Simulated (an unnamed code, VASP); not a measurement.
# Mg4H: VASP beside the unnamed code

```
Mg H
1.0
     5.43283    0.00000    0.00000
     0.00000    5.43283    0.00000
     0.00000    0.00000    5.43283
Mg H
4 1
Direct
  0.50000 0.50000 0.50000
  0.00000 0.50000 0.50000
  0.50000 0.00000 0.50000
  0.50000 0.50000 0.00000
  0.00000 0.00000 0.00000
```

Change from the starting cell: species swapped into the Mn4N type (Pm-3m, No. 221).

Alike in both runs: task relaxation of cell and atoms; functional PBE; k mesh 8 × 8 × 8; occupations gaussian, width 0.1 eV; no spin polarisation.

|  | VASP | unnamed code |
| --- | --- | --- |
| version | VASP 6.6.1 | unnamed code |
| potentials or method | VASP PAW PBE potentials, release 64 (Mg, H) | scalar-relativistic, plane waves, PAW |
| plane-wave cutoff (eV) | 600 | 420 |
| valence electrons in the cell | 9 | 41 |

|  | VASP | unnamed code | unnamed code less VASP |
| --- | --- | --- | --- |
| gap on the k mesh at the Fermi level, each at its own relaxed structure (eV) | none | none | - |
| relaxed volume (Å³/atom) | 33.09 | 33.02 | -0.060 |
| relaxed cell length with the largest relative difference (Å) | 5.490 | 5.486 | -0.0034 |
| energy change over the relaxation (meV/atom) | -1 | -1 | 0.0 |

A gap of «none» marks a metal or a gap that the smearing closes. The two sets of potentials don't hold the same shells in valence.

Time and hardware:

|  | VASP | unnamed code |
| --- | --- | --- |
| wall time | not given | 20 s |
| run on | 1 core | 1 thread |
| processor | Intel Xeon Platinum 8375C (Ice Lake) | Intel Xeon 6975P-C (Granite Rapids) |
| launch command | `mpirun -np 1 vasp_std > vasp.out` | `dft run input.yaml --threads 1 --pin off --max-ram 2048MiB --backend cpu --events-out ev --progress --plain --runs-dir out` |

Each run was timed once on a shared host, so it is rough. The unnamed code's time covers its whole relaxation, of 4 steps. The unnamed code was a development build. These times show the scale of the cost.
